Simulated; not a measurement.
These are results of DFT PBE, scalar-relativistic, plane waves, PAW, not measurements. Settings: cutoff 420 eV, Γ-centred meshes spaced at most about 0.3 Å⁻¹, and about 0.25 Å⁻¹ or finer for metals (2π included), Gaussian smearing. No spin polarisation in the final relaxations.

Temperature and zero-point effects are left out.

Two forms of Al₃Ni were relaxed alike.

A. Space group I4/mmm (No. 139), tetragonal, a = 3.838 Å, c = 7.739 Å. Around Al on a site of symmetry -4m2 lie 8 Al at 2.71–2.72 Å and 4 Ni at 2.72 Å; Al on a site of symmetry 4/mmm is surrounded by 4 Ni at 2.71 Å and 8 Al at 2.72 Å; Ni has 12 Al at 2.71–2.72 Å.

B. Space group Cmmm (No. 65), orthorhombic, a = 5.253 Å, b = 7.595 Å, c = 2.860 Å. Around Al on a site of symmetry 2/m lie 8 Al at 2.63–2.86 Å and 4 Ni at 2.72 Å; Al on a site of symmetry mmm has 2 Ni at 2.63 Å and 10 Al at 2.72–2.86 Å; around Ni lie 10 Al at 2.63–2.72 Å and 2 Ni at 2.86 Å.

Task: Which placement of the atoms is lower in energy, and by how much?

Result: A is lower, by 10 meV/atom. The two share one framework of sites and differ in which element sits where. A has the TiAl3 (D0_22) type, space group I4/mmm (No. 139), 14.2 Å³/atom and no gap on its mesh; B has Al and Ni ordered on fcc sites, space group Cmmm (No. 65), 14.3 Å³/atom and no gap. Counting all near atoms (those within 1.25 times the shortest distance at each site), A and B both have Al 12, Ni 12. Both come from invented guesses.

The k mesh leaves some 4 meV/atom of noise in the energy of each metallic cell. Trial moments died out on the coarse mesh in I4/mmm and Cmmm; another magnetic start might hold. With atoms moved at random, Cmmm came back. Other cells relaxed within their symmetry can be saddle points.

Wall-clock times with 4 atoms in the input, where recorded: PBE single point (2 runs), 16 to 18 s each; PBE cell relaxation (2 runs), 3.2 to 5.6 min each. They ran on one thread of Intel Xeon at 2.5 GHz (Skylake/Cascade Lake). Launch command: `dft run input.yaml --threads 1 --pin off --max-ram 2560MiB --backend cpu --events-out ev --progress --plain --runs-dir out`. Each time covers all that its run computed. The hosts were shared, so the times are rough. The program was a development build.
